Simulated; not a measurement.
**Two states of FeI2**

```yaml
crystal:
  lattice:
    - [7.02785, 0.00000, 0.00000]
    - [0.04724, 6.70264, 0.00000]
    - [0.00000, 0.00000, 17.51627]
  atoms:
    - { symbol: Fe, position: [0.28113, 0.01543, 0.50923] }
    - { symbol: I, position: [0.59146, 0.25681, 0.48526] }
    - { symbol: I, position: [0.88263, 0.71315, 0.51474] }
```

The numbers come from plane-wave PAW DFT: r2SCAN, dipole correction along c with an applied field of 0.187 V/Å, 500 eV, 3×3×1 (shifted by 0.5, 0, 0 steps) k points, fermi-dirac occupations (width 0.1 eV). Nothing was relaxed.

State A: Fe1 up (collinear spin). State B: no moments (no spin polarisation).

Question: Which state is lower, and how do they differ?

Answer: State A is lower by 1137.0 meV an atom at zero smearing; in free energy at this smearing B lies +1120.6 meV an atom from A.

```
state  free energy (meV/atom)  largest moment in a small sphere (μB)  net moment (μB/cell)  gap on mesh (eV)  pressure (GPa)  largest force (eV/Å)
    A                     0.0                                   3.61                  3.94              0.56            -0.7                  1.95
    B                  1120.6                                   0.00                  0.00              0.45            -0.8                  2.18
```

Origin: a slab in vacuum, so it need not be a known compound. Caveats: the exchange-correlation potential is rough where the density is thin; an odd or shifted mesh can miss the band edges, so this level's true gap may be smaller; no spin-orbit coupling, which can shift this gap by tenths of an eV; atoms or cell far from equilibrium; gaps of Fe, Co and Ni magnets come out low on these datasets; stress is the mean over slab and vacuum.

Run times: of two timed runs behind this (inputs of 3 atoms), the shorter took 27 s of wall time and the longer 55 s, on 4 threads (processor not recorded). The program was a development build.
